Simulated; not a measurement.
Theory: DFT PBE, scalar-relativistic, plane waves, PAW. Cutoff 420 eV, Γ-centred meshes of about 0.25 Å⁻¹ or finer for metals and 0.3 Å⁻¹ for insulators (2π included), Gaussian smearing. No spin polarisation.

Relaxed structures of Y₂Hf₂F, with energies over the first row. Coordination counts Hf or Y atoms around F (for each partner element, those within 1.25 times its shortest distance or 1.15 times the sum of covalent radii, where it is the nearest in units of that sum or under 1.3).

| # | form | sites | V (Å³/atom) | coordination | ΔE (meV/atom) |
| --- | --- | --- | --- | --- | --- |
| 1 | Amm2 | Y 2b, 2a; Hf 2b, 2a; F 2a | 25.9 | F 3 | 0 |
| 2 | P3m1 | Y 1b, 1a; Hf 1b, 1a; F 1b | 23.0 | F 4 | 2 |
| 3 | P-4m2 | Y 2g; Hf 2g; F 1c | 23.7 | F 4 | 14 |
| 4 | P-3m1 | Y 2d; Hf 2d; F 1a | 22.3 | F 6 | 25 |

A further structure, relaxed alike:

```xyz
5
Lattice="1.6716 0.9651 11.3474 -1.6716 0.9651 11.3474 0.0000 -1.9302 11.3474" Properties=species:S:1:pos:R:3 pbc="T T T"
Y     0.0000    0.0000   20.8932
Y     0.0000    0.0000   13.1491
Hf    0.0000    0.0000    4.4260
Hf    0.0000    0.0000   29.6163
F     0.0000    0.0000    0.0000
```

Task: Where does it fall in the ranking, and at what energy?

Result: It is the highest, 51 meV/atom above row 1, with space group R-3m (No. 166) and 22.0 Å³/atom. Counting Hf or Y atoms around F, this cell has F 6 and row 1 has F 3. Y is surrounded by 3 F at 2.64 Å, 3 Hf at 3.26 Å, 6 Y at 3.34 Å and 3 Y at 4.09 Å; around Hf lie 9 Hf at 3.15–3.34 Å and 3 Y at 3.26 Å; F has 6 Y at 2.64 Å and 6 F at 3.34 Å.

The k mesh leaves some 4 meV/atom of noise in the energy of each metallic cell. These runs have no spin–orbit coupling, which can matter for Hf. A magnetic state wasn't ruled out in cells without spin, among them Amm2, P-4m2, P-3m1. Row 1 has imaginary phonons (to 46i cm⁻¹ on its k mesh, which matters in a metal), so it may be a saddle point. Other cells relaxed within their symmetry can be saddle points.

Wall time of the runs, where recorded: PBE cell relaxation (5 runs, 5 atoms), 76 s to 6.7 min each on one thread; PBE phonon run, 24 min on 3 threads. They ran on Intel Xeon Platinum 8259CL (Skylake/Cascade Lake). Launch command of the longest: `dft run input.yaml --threads 3 --pin off --max-ram 7680MiB --backend cpu --events-out ev --progress --plain --runs-dir out`. This isn't a like-for-like benchmark. The hosts were shared, and the program was a development build.
